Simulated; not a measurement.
Equation of state of gallium, alpha-Ga (Cmce)

These are results of DFT, revPBE, plane waves (420 eV) with PAW, scalar-relativistic, not measurements. The PAW files were generated under PBE, with cores re-solved for the functional.

The cell is scaled uniformly from the relaxed one, with fractional coordinates and shape fixed. Energies are extrapolated to zero smearing, pressures are those at the given smearing. Because the bonds are stretched with the cell, B₀ of this curve lies above the true bulk modulus of such a structure. Magnetic state: spin not included.

```
V (Å³/atom)  E − E₀ (meV/atom)  P (GPa)
     18.420               53.2     7.88
     19.258               21.2     4.56
     20.095                4.6     1.97
     20.932                0.0    -0.04
     21.770                4.7    -1.60
     22.607               16.6    -2.80
     23.444               34.1    -3.73
```

(1) Fit a third-order Birch-Murnaghan equation.

Results:

(1) V₀ = 20.89 Å³/atom, B₀ = 45 GPa, B₀′ = 5.3.

Run times: 7 timed runs behind this (revPBE equation of state; inputs of 4 atoms) took 3.9 to 4.9 s of wall time each (median 4.4 s), on 4 threads (processor not recorded). The program was a development build.
